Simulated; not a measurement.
All numbers below come from DFT PBE, scalar-relativistic, plane waves, PAW. All cells share a 420 eV cutoff and Γ-centred k meshes spaced at most about 0.3 Å⁻¹ (about 0.25 or finer for metals, 2π included). No spin polarisation.

These are static total energies at zero pressure.

Two forms of Ge₄Bi₂O were relaxed alike.

A.

```
Ge Bi O
1.0
    -3.05457    3.05457    4.71319
     3.05457   -3.05457    4.71319
     3.05457    3.05457   -4.71319
Ge Bi O
4 2 1
Direct
  0.21478 0.69738 0.00000
  0.30262 0.30262 0.51740
  0.69738 0.21478 0.00000
  0.78522 0.78522 0.48260
  0.75000 0.25000 0.50000
  0.25000 0.75000 0.50000
  0.50000 0.50000 0.00000
```

B.

```
Ge Bi O
1.0
    -2.27801    2.27801    7.70033
     2.27801   -2.27801    7.70033
     2.27801    2.27801   -7.70033
Ge Bi O
4 2 1
Direct
  0.50000 0.00000 0.50000
  0.00000 0.50000 0.50000
  0.15102 0.15102 0.00000
  0.84898 0.84898 0.00000
  0.35436 0.35436 0.00000
  0.64564 0.64564 0.00000
  0.00000 0.00000 0.00000
```

Question: Which would you expect to be lower, and how large is the difference?

Answer: A is lower, by 15 meV/atom. A has space group I-42m (No. 121), 25.1 Å³/atom and no gap on its mesh; B has space group I4/mmm (No. 139), 22.8 Å³/atom and no gap. Counting Bi or Ge atoms around O (for each partner element, those within 1.25 times its shortest distance or 1.15 times the sum of covalent radii, where it is the nearest in units of that sum or under 1.3; the shortest distance is added where it exceeds 1.18 times the sum of covalent radii), A has O 4 and B has O 6 from 2.3 Å. The lower one is the more open, so pressure narrows the difference. Even the lower one lies +0.04 eV/atom against the reference forms of the elements (uncorrected), a margin that errors in the energy of the gaseous reference can exceed. In A, Ge is surrounded by 1 O at 2.13 Å and 2 Bi at 2.91 Å; Bi is surrounded by 4 Ge at 2.91 Å; O is surrounded by 4 Ge at 2.13 Å. In B, Ge on a site of symmetry mmm has 2 O at 2.28 Å and 4 Bi at 3.20 Å; Bi is surrounded by 9 Ge at 3.13–3.22 Å; around O lie 6 Ge at 2.28–2.33 Å; 1 more site not described. Both come from invented guesses. The lowest form computed isn't among them: it has space group P3m1 (No. 156), 28.5 Å³/atom and lies 217 meV/atom below the best shown.

The k mesh leaves some 4 meV/atom of noise in the energy of each metallic cell. Spin–orbit coupling, which can matter for Bi, is left out. Cells relaxed within their symmetry can be saddle points. Some candidate types were left out of the draw beforehand, so a known form may be missing.
